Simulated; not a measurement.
# Band gap by rung: wurtzite alloy of ZnO and MgO (26 of 48 Zn sites exchanged), 96 atoms

Calculated with an electronic-structure code (PAW, plane waves). The quasirandom cell (share of MgO: 0.542) was relaxed with PBEsol at the single k point (¼, ¼, ¼) without its symmetry partners (cell lengths and atoms (angles held); 11 s on NVIDIA GB300): a = 9.773 Å, b = 11.290 Å, c = 10.297 Å, α = 90.00°, β = 90.00°, γ = 90.00°. Gaps are single points on those atoms at Γ of the supercell, for fixed nuclei.

Measured:

- Mg0.55Zn0.45O: 4.55 eV, temperature not stated; optical gap, earlier work (Fluorine doping: A feasible solution to enhancing the conductivity of high-resistance wide bandgap Mg0.51Zn0.49O active components, 2014)
- Zn0.45Mg0.55O: 4.55 eV, temperature not stated; optical band gap at x = 0.55 (Spin-Coating and Aerosol Spray Pyrolysis Processed Zn1−xMgxO Films for UV Detector Applications, 2022)

Question: Estimate the gaps by PBE, r²SCAN, HSE06, HSE06 with spin–orbit coupling, their order, and how far each misses.

Answer: By rung:

```
               level of theory  gap (eV)  less 4.55 eV measured (mean)   wall time, shared host
                           PBE      2.09                         -2.46    3.4 s on NVIDIA GB300
                        r²SCAN      2.59                         -1.96    5.4 s on NVIDIA GB300
                         HSE06      3.82                         -0.73     36 s on NVIDIA GB300
HSE06 with spin–orbit coupling      3.81                         -0.74  5.5 min on NVIDIA GB300
```

HSE06: nearest, off by 0.73 eV. Films of this composition can hold two phases, and the source doesn't settle which was measured.

Only the rung that names it holds spin–orbit coupling. Temperature, zero-point motion and excitons are missing from all rungs, the cell holds one arrangement of the atoms, and its composition can differ a little from the sample's, whose structure and strain the source doesn't always state; a miss isn't the functional's alone.
